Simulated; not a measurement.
**Course of a relaxation: TaWO2**

A trial structure of TaWO2 was built thus: close-packed anion layers stacked AA, repeated with a shift to B, with sites between them filled layer by layer (R3m, No. 160) (elements of the layers in order: O O). The dimensions are guesses.

```
Ta W O
1.0
     1.51149    0.87266    5.40363
    -1.51149    0.87266    5.40363
     0.00000   -1.74532    5.40363
Ta W O
1 1 2
Direct
  0.57790 0.57790 0.57790
  0.74457 0.74457 0.74457
  0.00000 0.00000 0.00000
  0.15581 0.15581 0.15581
```

Theory: DFT PBE, scalar-relativistic, plane waves, PAW. Cutoff 420 eV, Gaussian smearing, Γ-centred meshes. Cell and atoms relax first on a coarse mesh and then on a finer one. In between, the cell is made exact in the group found at 0.06 Å. In metals the finer mesh still leaves noise of several meV/atom or more. The steps can't lower the symmetry of their start. No spin polarisation in the relaxation; trial moments died out in a coarse test.

Steps on the 6×6×6 mesh (4 atoms, 21 steps). The free energy counts from the last step; some steps are skipped; the plane-wave basis is renewed at times, which shifts energy and pressure.

| step | ΔF (meV/atom) | V (Å³/atom) | P (GPa) | largest force component (eV/Å) |
| --- | --- | --- | --- | --- |
| 1 | 553.5 | 10.69 | 20.84 | 0.410 |
| 3 | 396.6 | 11.42 | -0.94 | 1.497 |
| 5 | 253.6 | 11.09 | 3.37 | 2.282 |
| 8 | 97.5 | 11.54 | -0.53 | 0.335 |
| 10 | 95.8 | 11.51 | 0.31 | 0.067 |
| 12 | 34.5 | 11.52 | 5.02 | 0.037 |
| 14 | 10.0 | 12.15 | 0.64 | 0.108 |
| 17 | 8.9 | 12.55 | -0.07 | 0.031 |
| 19 | 0.8 | 12.71 | 0.19 | 0.029 |
| 21 | 0.0 | 12.80 | 0.05 | 0.025 |

The relaxed structure, after a last relaxation on the converged mesh:

```cif
data_structure
_symmetry_space_group_name_H-M 'P 1'
_symmetry_Int_Tables_number 1
_cell_length_a 7.7825
_cell_length_b 7.7825
_cell_length_c 7.7825
_cell_angle_alpha 20.896
_cell_angle_beta 20.896
_cell_angle_gamma 20.896
_cell_volume 52.51
loop_
_atom_site_label
_atom_site_type_symbol
_atom_site_fract_x
_atom_site_fract_y
_atom_site_fract_z
_atom_site_occupancy
Ta1 Ta 0.58084 0.58084 0.58084 1
W1 W 0.71965 0.71965 0.71965 1
O1 O 0.98624 0.98624 0.98624 1
O2 O 0.19155 0.19155 0.19155 1
```

The symmetry stays R3m (No. 160). The volume per atom grows by 22.8 %, from 10.7 to 13.1 Å³. The shortest distance goes from 2.15 Å (W–O) to 2.07 Å (Ta–O). The ratio c/a of the conventional cell changes by a factor of 1.51. The energy falls by about 0.56 eV/atom (the start's value is from the coarse mesh). Around Ta lie 3 O at 2.07 Å, 3 O at 2.32 Å, 6 Ta at 2.82 Å and 1 W at 3.17 Å; W has 3 O at 2.23 Å, 6 W at 2.82 Å and 1 Ta at 3.17 Å; O on its first site has 3 W at 2.23 Å and 3 Ta at 2.32 Å; 1 more site not described.

For TaWO2, the volume per atom is 13.1 Å³. The density is 12.5 g/cm³, the energy over the elements is −0.87 eV/atom and the gap on the 18×18×18 mesh of the 4-atom cell is 0 eV (a metal).

The zero of energy is the elements' standard structures at the same level (O₂ as a molecule); no fitted shifts are applied.

The last run used Gaussian smearing of 0.10 eV. Spin–orbit coupling, which can matter for Ta and W, is left out. An odd number of electrons in the primitive cell allows no gap without spin; a larger cell or a magnetic state could open one. Symmetry constrained the relaxation, so the result can be a saddle point. In all, the 3 runs took 28 min on 1 thread of Intel(R) Xeon(R) Processor @ 2.50GHz (Skylake/Cascade Lake), with other jobs on the host.
